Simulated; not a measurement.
# Gradients and hyperfine constants around a point defect in AlH3 with Mn replacing Al

Defect: Mn replacing Al, cell charge +1, 48 atoms; a supercell of AlH3 (space group Pnnm) built from a COD entry, with the ions relaxed around the defect (PBE).

```yaml
crystal:
  lattice:
    - [0.00000, 7.35553, 5.77509]
    - [5.38062, 0.00000, 5.77509]
    - [5.38062, 7.35553, 0.00000]
  atoms:
    - { symbol: Mn, position: [0.25000, 0.25000, 0.75000] }
    - { symbol: Al, position: [0.75000, 0.75000, 0.25000] }
    - { symbol: Al, position: [0.99750, 0.99750, 0.50250] }
    - { symbol: Al, position: [0.50250, 0.50250, 0.99750] }
    - { symbol: Al, position: [0.65191, 0.35560, 0.43482] }
    - { symbol: Al, position: [0.14440, 0.84809, 0.94233] }
    - { symbol: Al, position: [0.35560, 0.65191, 0.55767] }
    - { symbol: Al, position: [0.84809, 0.14440, 0.06518] }
    - { symbol: Al, position: [0.31443, 0.18557, 0.10261] }
    - { symbol: Al, position: [0.81291, 0.68709, 0.60168] }
    - { symbol: Al, position: [0.18557, 0.31443, 0.39739] }
    - { symbol: Al, position: [0.68709, 0.81291, 0.89832] }
    - { symbol: H, position: [0.49412, 0.00588, 0.98617] }
    - { symbol: H, position: [0.00588, 0.49412, 0.51383] }
    - { symbol: H, position: [0.75000, 0.25000, 0.25000] }
    - { symbol: H, position: [0.25000, 0.75000, 0.75000] }
    - { symbol: H, position: [0.79835, 0.50458, 0.28637] }
    - { symbol: H, position: [0.29958, 0.01219, 0.78503] }
    - { symbol: H, position: [0.50458, 0.79835, 0.41071] }
    - { symbol: H, position: [0.01219, 0.29958, 0.90320] }
    - { symbol: H, position: [0.15580, 0.04570, 0.25451] }
    - { symbol: H, position: [0.65895, 0.54193, 0.75327] }
    - { symbol: H, position: [0.04570, 0.15580, 0.54398] }
    - { symbol: H, position: [0.54193, 0.65895, 0.04585] }
    - { symbol: H, position: [0.70165, 0.99542, 0.21363] }
    - { symbol: H, position: [0.20042, 0.48781, 0.71497] }
    - { symbol: H, position: [0.99542, 0.70165, 0.08929] }
    - { symbol: H, position: [0.48781, 0.20042, 0.59680] }
    - { symbol: H, position: [0.34420, 0.45430, 0.24549] }
    - { symbol: H, position: [0.84105, 0.95807, 0.74673] }
    - { symbol: H, position: [0.45430, 0.34420, 0.95602] }
    - { symbol: H, position: [0.95807, 0.84105, 0.45415] }
    - { symbol: H, position: [0.01721, 0.97973, 0.12229] }
    - { symbol: H, position: [0.52027, 0.48279, 0.61924] }
    - { symbol: H, position: [0.97973, 0.01721, 0.88076] }
    - { symbol: H, position: [0.48279, 0.52027, 0.37771] }
    - { symbol: H, position: [0.12931, 0.37069, 0.23036] }
    - { symbol: H, position: [0.62990, 0.87010, 0.72934] }
    - { symbol: H, position: [0.37069, 0.12931, 0.26964] }
    - { symbol: H, position: [0.87010, 0.62990, 0.77066] }
    - { symbol: H, position: [0.80237, 0.18613, 0.50022] }
    - { symbol: H, position: [0.31387, 0.69763, 0.98872] }
    - { symbol: H, position: [0.18613, 0.80237, 0.51128] }
    - { symbol: H, position: [0.69763, 0.31387, 0.99978] }
    - { symbol: H, position: [0.24828, 0.25172, 0.93311] }
    - { symbol: H, position: [0.76961, 0.73039, 0.43366] }
    - { symbol: H, position: [0.25172, 0.24828, 0.56689] }
    - { symbol: H, position: [0.73039, 0.76961, 0.06634] }
```

Atoms are numbered from 1 in the order listed; like atoms form one site, named after its first atom.

The defect sits at fractional position (0.2500, 0.2500, 0.7500).

All values are calculated (DFT, r2SCAN, plane waves and PAW, scalar-relativistic, collinear spin, 500 eV cutoff, Γ-centred 3×3×3 k-points, Fermi–Dirac smearing 0.01 eV, cell charge +1), not measured. Start moments as typed (μB): 3 on each Mn, none on the rest.

Conventions: |V_zz| ≥ |V_yy| ≥ |V_xx|, η = (V_xx − V_yy)/V_zz, C_Q = eQV_zz/h.

Moments used: Q(55Mn) = 330.0 mb; Q(2H) = 2.858 mb; Q(27Al) = 146.6 mb.

A_iso = (2μ₀/3) g_e μB g_N μN ρ_s(0)/(2S h), the Fermi-contact part, from the all-electron spin density at the nucleus; none is given for heavy atoms that carry spin.

The last gradient column comes from a run on the pure host: its own cell of 24 atoms at the same lattice, r2SCAN, 5×4×5 k-points, ions relaxed with PBE. Small differences can come from the two k-meshes.

(1) What gradients do the nuclei at and around the defect feel?

## Answers

(1) The cell carries 3 unpaired electrons (S = 3/2).

```tsv
site	atoms alike	distance (Å)	to the next image (Å)	V_zz (10²¹ V/m²)	η	C_Q (MHz)	V_zz (η) in the pure host	m (μB)	A_iso (MHz)
Mn	1	0.00	7.89	-1.38	0.92	-11.0	Al 0.98 (0.03)	2.50	-43.9 (55Mn)
H18	4	1.66	6.38	1.11	0.22	0.077	1.19 (0.22)	-0.04	-44.4 (1H)
H45	2	1.66	7.37	1.39	0.03	0.096	1.50 (0.02)	-0.03	-42.7 (1H)
H33	4	3.13	5.71	-0.61	0.89	-0.042	-0.60 (0.87)	0.00	4.3 (1H)
Al5	4	3.20	5.16	1.73	0.41	6.13	-0.79 (0.57)	0.00	-0.7 (27Al)
H38	2	3.41	5.71	-0.60	0.87	-0.041	-0.60 (0.87)	0.00	-1.0 (1H)
Al9	2	3.44	5.75	1.61	0.91	5.70	-0.79 (0.57)	0.00	2.7 (27Al)
H13	2	3.53	6.57	1.72	0.01	0.119	1.73 (0.00)	0.00	-1.6 (1H)
H21	4	3.83	6.00	1.16	0.21	0.080	1.19 (0.22)	0.00	-2.9 (1H)
H15	2	3.95	3.95	1.69	0.01	0.117	1.73 (0.00)	-0.01	-5.2 (1H)
H41	4	3.97	5.23	1.47	0.03	0.101	1.50 (0.02)	0.00	-4.0 (1H)
H37	2	4.18	5.18	-0.61	0.85	-0.042	-0.60 (0.87)	0.00	-3.7 (1H)
H22	4	4.92	5.15	1.19	0.24	0.083	1.19 (0.22)	0.00	-0.1 (1H)
Al2	1	5.38	5.38	0.71	0.35	2.53	0.98 (0.03)	0.00	-0.1 (27Al)
```

The nearest sites are listed, then the nearest (where missing) and the farthest of each element: 14 of 18 sites, with |V_zz| up to 1.55 on the others.

Against the pure host, among the host's own atoms, the gradient tensor moves most on Al9 at 3.44 Å, by 1.56 along its most changed direction (V_zz from -0.79 to 1.61, now along another axis); on Al2, the farthest listed (5.38 Å), it moves by 0.28. On Al5 and Al9 the largest value lies along another axis than in the host, so the two V_zz can't be compared directly.

The impurity has 6 H at 1.66 Å.

The defect repeats with the cell of 48 atoms, so it feels its images. H15, H22 and Al2 lie about as near to a second image as to the first, so V_zz and η there (zeros too) aren't those beside a lone defect. The relaxation keeps the site symmetry 2/m of the start, so the impurity can't leave its site; a start off the site could end lower. A uniform background compensates the cell's charge. The program didn't check the stability of this electronic state in full, so a lower one may lie near. With these PAW files V_zz is typically within 2 to 3 % of all-electron values, but misses above 10 % occur on Al. Where η is near 1 the sign of V_zz means little. Semilocal functionals spread defect spins too far and underestimate core polarisation. Measured constants also hold orbital terms, which on transition-metal ions can be as large as the contact part and opposite in sign. On Mn A_iso is a small difference of large parts, and can be wrong severalfold and even in sign.

Timing: of two timed runs behind this (inputs of 24 to 48 atoms), the shorter took 24 s of wall time and the longer 4.5 min, on 1 to 4 threads of Arm Neoverse N1 or Arm Neoverse V2. Launch command of the longer: `dft run input.yaml --threads 1 --pin off --max-ram 3072MiB --backend cpu --events-out ev --progress --plain --runs-dir out`. The machines were shared, and the program was a development build.
